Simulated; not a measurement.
**Zn$_{5}$S$_{3}$O$_{2}$ (I-4m2) at 2 levels of theory**

One geometry, relaxed with PBE; plane waves with PAW potentials, scalar-relativistic. No spin polarisation. Gaps are the least over mesh and band path; pressure is positive in compression.

```cif
data_structure
_symmetry_space_group_name_H-M 'I-4m2'
_symmetry_Int_Tables_number 119
_cell_length_a 3.6495
_cell_length_b 3.6495
_cell_length_c 24.9874
_cell_angle_alpha 90.000
_cell_angle_beta 90.000
_cell_angle_gamma 90.000
_cell_volume 332.80
loop_
_atom_site_label
_atom_site_type_symbol
_atom_site_symmetry_multiplicity
_atom_site_Wyckoff_symbol
_atom_site_fract_x
_atom_site_fract_y
_atom_site_fract_z
_atom_site_occupancy
Zn1 Zn 4 e 0.50000 0.50000 0.19309 1
Zn2 Zn 4 e 0.00000 0.00000 0.11451 1
Zn3 Zn 2 b 0.50000 0.50000 0.00000 1
S1 S 4 f 0.50000 0.00000 0.05731 1
S2 S 2 d 0.50000 0.00000 0.25000 1
O1 O 4 f 0.00000 0.50000 0.34628 1
```

| level | cutoff (eV) | k mesh | gap (eV) | pressure (GPa) |
| --- | --- | --- | --- | --- |
| PBE | 420 | 10×10×10 | 0.84 | 0.0 |

Problem. What comes out on the same cell with r2SCAN?

Solution.
```tsv
level	cutoff (eV)	k mesh	gap (eV)	pressure (GPa)
r2SCAN	500	10×10×10	1.29	-3.3
```

It was reached by relaxing an invented guess, and it needn't be the stable form of this composition.

Wall times with 10 atoms in the input, where recorded: PBE cell relaxation, 90 s; PBE single point, 2.2 min; r2SCAN single point, 3.6 min. They ran on 4 threads of Intel Xeon at 2.6 GHz (Ice Lake). The times give a sense of scale, and aren't a controlled comparison. The hosts were shared, so the times are rough. The program was a development build.
